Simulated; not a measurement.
**Relaxing HF**

Method: DFT PBE, scalar-relativistic, plane waves, PAW.

The start puts HF on the litharge structure type (P4/nmm, No. 129), with H in place of Pb, F in place of O, at a guessed volume.

Input of the last, converged step (default PAW datasets):

```yaml
crystal:
  lattice:
    - [2.2153119591, 0.0, 0.0]
    - [0.0, 2.2153119591, 0.0]
    - [0.0, 0.0, 3.9234156163]
  atoms:
    - { symbol: H, position: [0.5, 0.5, 0.0] }
    - { symbol: F, position: [0.0, 0.0, 0.0] }
basis:
  ecutwfc: 420
kpoints:
  mp_grid: { grid: [10, 10, 6] }
hamiltonian:
  xc: pbe
scf:
  occupations: { method: gaussian, width: 0.02 }
output:
  forces: true
  stress: true
  eigenvalues: true
relax:
  adjacent_minimum: "off"
  f_tol: 0.01
  max_steps: 80
  cell: { stress_tol: 0.05 }
```

Launched as:

```bash
dft run input.yaml --threads 1 --pin off --max-ram 2560MiB --backend cpu --events-out ev --progress --plain --runs-dir out
```

Time: 4.6 s on 1 thread of Arm Neoverse V1 (shared host), peak memory 0.27 GiB.

End of the output:

```
SCF converged after 6 iterations
Free energy (F): -822.465671 eV
Harris-Foulkes:  -822.465671 eV  (|F-HF|=1.07e-11)
Internal energy: -822.465671 eV  (E = F + TS)
E sigma→0 (E₀):  -822.465671 eV
Fermi energy:    -0.412079 eV
--- Per-component energies (eV) ---
  E_band       = -75.393273
  E_kinetic    = 215.856055
  E_local      = -819.982815  (includes V_loc(G=0)·N_el)
  E_nonlocal   = 74.443500
  E_hartree    = 316.174240
  E_xc         = -87.275873
  E_vxc        = -112.033466  (∫ρ·V_xc dr)
  E_paw        = -200.509875  (= ΣΔE_a)
  E_vpaw       = -66.026508  (= ΣTr[D̂ρ^β])
  E_aug_tail   = 0.001463  (compensation charges beyond the density's cutoff)
  E_ewald      = -321.172366
  E_smearing   =  0.000000  (= −TS)
  E_closure    =  0.000000  (closes the sum)
  Σ components = -822.465671   (vs F -822.465671, Δ=0.00e0)
--- Forces (eV/Å), atoms counted from 1 ---
  atom   1  H      0.00000000     0.00000000     0.00000000
  atom   2  F      0.00000000     0.00000000     0.00000000
  max |Σ_I F_I| component: 4.93e-31 eV/Å
--- Stress (GPa, compression-positive) ---
       -0.009892       0.000000       0.000000
        0.000000      -0.009892       0.000000
        0.000000       0.000000       0.016578
  P = ⅓ Tr σ = -0.0011 GPa (-0.011 kbar)
--- Relaxed structure (3 steps of the walk, 3 accepted, 1 SCFs on fresh bases) ---
  F+E_penalty+E_count = -822.46567072 eV   max|allowed force component| = 3.161e-31 eV/Å   (the final SCF, on the basis selected at the relaxed cell)
  cell:  # Å, volume = 19.2349 Å³
    - [2.213332, 0.000000, 0.0]
    - [0.000000, 2.213332, 0.0]
    - [0.0, 0.0, 3.926414]
  atoms:
    - { symbol: H, position: [0.500000, 0.500000, 0.0] }
    - { symbol: F, position: [0.000000, 0.000000, 0.0] }
```

Total energies depend on the potentials used, so only differences within one code and one set of settings carry meaning.

The result has space group P4/mmm (No. 123). H has 4 F at 1.57 Å; F has 4 H at 1.57 Å.

Against the elements it lies at -0.500 eV/atom. The zero of energy is the elements' standard structures at the same level (F₂, H₂ as molecules); no fitted shifts are applied.

Weakly bound directions are ill-defined at this level, which has no dispersion term.

Symmetry constrained the relaxation, so the result can be a saddle point.